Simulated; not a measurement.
This input for CaSi (CrB-type structure) was spoiled on purpose:

```yaml
crystal:
  lattice:
    - [2.2363029515, -5.3266298692, 0.0]
    - [2.2363029515, 5.3266298692, 0.0]
    - [0.0, 0.0, 3.8646209977]
  atoms:
    - { symbol: Ca, position: [0.8605880372, 0.1394119628, 0.25] }
    - { symbol: Ca, position: [0.1394119628, 0.8605880372, 0.75] }
    - { symbol: Si, position: [0.5691998685, 0.4308001315, 0.25] }
    - { symbol: Si, position: [0.4308001315, 0.5691998685, 0.75] }
basis:
  ecutwfc: 30
  ecutrho_ratio: 4
kpoints:
  mp_grid: { grid: [8, 8, 8] }
hamiltonian:
  xc: pbesol
scf:
  occupations: { method: gaussian, width: 0.05 }
  max_iter: 60
output:
  forces: true
  stress: true
```

Launched as:
```sh
dft run input.yaml --threads 4 --pin off --max-ram 4096MiB --backend cpu --events-out ev --progress --plain --runs-dir out
```

What the program printed:

```
Warning: basis.ecutwfc = 30 eV is below the records' recommended 420 eV, and the density's cutoff is lower with it unless basis.ecutrho_ratio is high enough to keep the records' density cutoff: compare with a run at a higher cutoff
Warning: basis.ecutrho_ratio = 4 (ecutrho = 120 eV) is below the records' recommended 1680 eV
```

```
SCF iter   1: F=—  HF=-4460.617205 eV  |F-HF|=—  |Δ(HF+E_count)|=         —  Δρ=6.13e-1  dr2=3.88e2
SCF iter   2: F=—  HF=-4196.557278 eV  |F-HF|=—  |Δ(HF+E_count)|=    2.64e2  Δρ=7.58e-2  dr2=1.27e1
SCF iter   3: F=—  HF=-4190.573179 eV  |F-HF|=—  |Δ(HF+E_count)|=    5.98e0  Δρ=2.29e-2  dr2=2.07e0
SCF iter   4: F=—  HF=-4189.980979 eV  |F-HF|=—  |Δ(HF+E_count)|=   5.92e-1  Δρ=4.62e-3  dr2=3.26e-2
SCF iter   5: F=—  HF=-4189.966608 eV  |F-HF|=—  |Δ(HF+E_count)|=   1.44e-2  Δρ=4.70e-4  dr2=3.63e-4
SCF iter   6: F=—  HF=-4189.966464 eV  |F-HF|=—  |Δ(HF+E_count)|=   1.43e-4  Δρ=5.42e-5  dr2=7.74e-6
SCF iter   7: F=—  HF=-4189.867028 eV  |F-HF|=—  |Δ(HF+E_count)|=   9.94e-2  Δρ=1.03e-4  dr2=8.87e-6
SCF iter   8: F=—  HF=-4189.867026 eV  |F-HF|=—  |Δ(HF+E_count)|=   1.96e-6  Δρ=5.61e-5  dr2=2.56e-6
SCF iter   9: F=-4189.867025 eV  HF=-4189.867025 eV  |F-HF|=1.79e-8  |Δ(HF+E_count)|=   7.44e-7  Δρ=7.44e-6  dr2=4.70e-8
```

```
SCF 1 converged in 9 iterations: F = -4189.867025 eV  dr2 = 4.70e-8
SCF converged after 9 iterations
Free energy (F): -4189.867025 eV
E sigma→0 (E₀):  -4189.866626 eV
Entropy (-TS):   -0.000800 eV (-0.200 meV/atom)
Fermi energy:    13.122287 eV
--- Forces (eV/Å), atoms counted from 1 ---
  atom   1  Ca     0.00000000    -1.17820119     0.00000000
  atom   2  Ca     0.00000000     1.17820119     0.00000000
  atom   3  Si     0.00000000    -0.52715229     0.00000000
  atom   4  Si     0.00000000     0.52715229     0.00000000
--- Stress (GPa, compression-positive) ---
     -591.155108       0.000000       0.000000
        0.000000    -595.158245       0.000000
        0.000000       0.000000    -595.415499
  P = ⅓ Tr σ = -593.9096 GPa (-5939.096 kbar)
```

Problem. What is wrong with it?

Solution. A cutoff far too low. Against the sound input: basis.ecutwfc: 420 → 30 (the cap on iterations is only a precaution).

The run converged all the same; its pressure of -594 GPa shows the fault against the sound run's. Its energy lies 160734 meV/atom from the sound one.  The run before the change (PBEsol, 420 eV, 8×8×8 mesh) gave:

| run | P (GPa) | gap on the mesh (eV) | cell moment (μB) | largest force component (eV/Å) |
| --- | --- | --- | --- | --- |
| sound | 0.0 | metal | – | 0.001 |
| spoiled | -593.9 | metal | – | 1.178 |

The start was a prototype's sites filled with these elements; the Crystallography Open Database holds the compound in this structure.

Time and hardware: of two timed runs behind this (inputs of 4 atoms), the shorter took 0.63 s of wall time and the longer 24 s, on 4 threads (processor not recorded). For example: PBEsol single point, 24 s. The program was a development build.
